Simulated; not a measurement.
input.yaml

```yaml
crystal:
  lattice:
    - [0.0, 4.6822172375, 4.6822172375]
    - [4.6822172375, 0.0, 4.6822172375]
    - [4.6822172375, 4.6822172375, 0.0]
  atoms:
    - { symbol: Sr, position: [0.125, 0.125, 0.125] }
    - { symbol: Sr, position: [0.875, 0.875, 0.875] }
hamiltonian:
  xc: pbesol
  pseudopotentials:
    kind: paw
    paw:
      Sr: "pseudopotentials/Sr.paw"
basis:
  ecutwfc: 420
  fft_grid_basis: typed
kpoints:
  mp_grid: { grid: [10, 10, 10], shift: [0, 0, 0] }
magnetization:
  spin_polarized: false
scf:
  occupations: { method: fermi_dirac, width: 0.1 }
```

Output

```
Warning: the record states the generating functional pbe (its physics header spells it `PBE`), which answers neither for hamiltonian.xc's functional nor for the pbesol family's — results may be inconsistent (PPs are generated against a specific XC)
Engine: dft, aarch64-unknown-linux-gnu
Pseudopotentials: kind: paw
Pseudopotential: Sr, paw, valence charge 10, recommended cutoff 420 eV (normal) 
Functional definition: PBEsol
  exchange = pbesol_x
  correlation = pbesol_c
Crystal: 2 atoms, lattice volume = 205.298 Å³
Basis set: ecut = 420 eV, 4015 PW (Γ)
Bands: 14, of which v1, the nominal top of the filled ones, is band 10 counted from 1 (9 counted from 0)
Symmetry: 48 space group operations
Space group: Fd-3m (ITA 227), of the structure as read, at distance tolerance 5.9e-5 Å
k-points: 47 of 1000
Non-local potential: Sr, projectors of the file, l = 0: 3, l = 1: 2, l = 2: 2
PAW form: soft (Blöchl's): semilocal exchange-correlation on the pseudo side does not see the compensation charge
PAW frozen core: Sr, regenerated for the run's functional, and the local potential with it (the file was generated under x = pbe(κ = 0.804, μ = 0.2195149727645171), c = pbe(β = 0.06672455060314922))
PAW one-centre angular grid: Sr, 110 points (default); XC on 64 Gauss nodes
Initial density: superposition of atomic densities (neutral atoms: chi_scale 0, normalization atom), corrected by the library's trained network
Initial wavefunctions: pseudopotential atomic-orbital guess
Functional: x = pbesol(κ = 0.804, μ = 0.12345679012345678), c = pbesol(β = 0.046)
SCF iter   1: F=—  HF=-6982.415062 eV  |F-HF|=—  |Δ(HF+E_count)|=         —  Δρ=1.95e-3  dr2=3.31e-2  ethr=1.77e-3  ⟨swp⟩=8.9  Hψ=4925  notcnv=0
SCF iter   2: F=—  HF=-6982.412411 eV  |F-HF|=—  |Δ(HF+E_count)|=   2.65e-3  Δρ=6.94e-4  dr2=4.56e-3  ethr=1.66e-4  ⟨swp⟩=1.9  Hψ=1219  notcnv=0
SCF iter   3: F=—  HF=-6982.412392 eV  |F-HF|=—  |Δ(HF+E_count)|=   1.94e-5  Δρ=2.45e-4  dr2=2.60e-4  ethr=2.28e-5  ⟨swp⟩=1.7  Hψ=764  notcnv=0
SCF iter   4: F=—  HF=-6982.412437 eV  |F-HF|=—  |Δ(HF+E_count)|=   4.52e-5  Δρ=5.64e-5  dr2=9.76e-6  ethr=1.30e-6  ⟨swp⟩=3.1  Hψ=1555  notcnv=0
SCF iter   5: F=—  HF=-6982.412358 eV  |F-HF|=—  |Δ(HF+E_count)|=   7.88e-5  Δρ=1.46e-5  dr2=5.11e-7  ethr=4.88e-8  ⟨swp⟩=2.9  Hψ=1375  notcnv=0
SCF iter   6: F=-6982.412358 eV  HF=-6982.412358 eV  |F-HF|=2.46e-11  |Δ(HF+E_count)|=   4.14e-7  Δρ=2.13e-6  dr2=1.02e-8  ethr=5.00e-10  ⟨swp⟩=2.9  Hψ=1456  notcnv=0
SCF 1 converged in 6 iterations: F = -6982.412358 eV  dr2 = 1.02e-8
SCF converged after 6 iterations
Free energy (F): -6982.412358 eV
Harris-Foulkes:  -6982.412358 eV  (|F-HF|=2.46e-11)
Internal energy: -6982.295553 eV  (E = F + TS)
E sigma→0 (E₀):  -6982.353956 eV
Entropy (-TS):   -0.116806 eV (-58.403 meV/atom)
Fermi energy:    1.602235 eV
--- Per-component energies (eV) ---
  E_band       = -355.467105
  E_kinetic    = 478.019722
  E_local      = -1988.072766  (includes V_loc(G=0)·N_el)
  E_nonlocal   = 410.369936
  E_hartree    = 570.322368
  E_xc         = -335.540042
  E_vxc        = -312.697192  (∫ρ·V_xc dr)
  E_paw        = -5289.338141  (= ΣΔE_a)
  E_vpaw       = -83.728310  (= ΣTr[D̂ρ^β])
  E_aug_tail   = -0.000003  (compensation charges beyond the density's cutoff)
  E_ewald      = -828.325323
  E_core_change = 0.268695  (= ΣΔE_core)
  E_smearing   = -0.116806  (= −TS)
  E_closure    = -0.000000  (closes the sum)
  Σ components = -6982.412358   (vs F -6982.412358, Δ=0.00e0)
```

Timing: the run behind this (2 atoms in its input) took 2.7 s of wall time on 2 threads of Arm Neoverse V1. The host was shared with other jobs. The program was a development build.
